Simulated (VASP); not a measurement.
# CsBr: self-consistent run

CsBr, molecule in box, 2 atoms in the cell. R2SCAN; PAW potentials Br, Cs_sv (PBE set).

What the run is for: levels.

## Input

INCAR:
```
ALGO = Normal
EDIFF = 1E-6
EFERMI = MIDGAP
ENCUT = 550
GGA_COMPAT = F
ISIF = 0
ISMEAR = 0
LASPH = T
LCHARG = F
LMIXTAU = T
LREAL = F
LWAVE = F
METAGGA = R2SCAN
NELM = 120
NELMDL = -8
PREC = Accurate
SIGMA = 0.03
```

KPOINTS:
```
k-points
0
Gamma
  1 1 1
```

POSCAR:
```
CsBr
1.0
    9.0000000000      0.0000000000      0.0000000000
    0.0000000000      9.0000000000      0.0000000000
    0.0000000000      0.0000000000     13.0000000000
Br Cs
1 1
Direct
    0.5014444400      0.5023333300      0.3844518800
    0.5014444400      0.5023333300      0.6207788800
```

Commands:
```
cat potpaw_PBE.64/Br/POTCAR potpaw_PBE.64/Cs_sv/POTCAR > POTCAR
mpirun -np 1 vasp_gam > vasp.out
```

## Result

- Gap on the mesh (eV): 3.695
- Fermi level (eV): -2.596

Levels at the zone centre (eV from the valence top there):

| 1 | 2 | 3 |
|---|---|---|
| 0.000 | 0.000 | 3.695 |

The largest force is 0.090 eV/A.

VASP 6.6.1 took 384 s on 1 core (Intel Xeon Platinum 8375C @ 2.90GHz (Ice Lake)), a shared host.
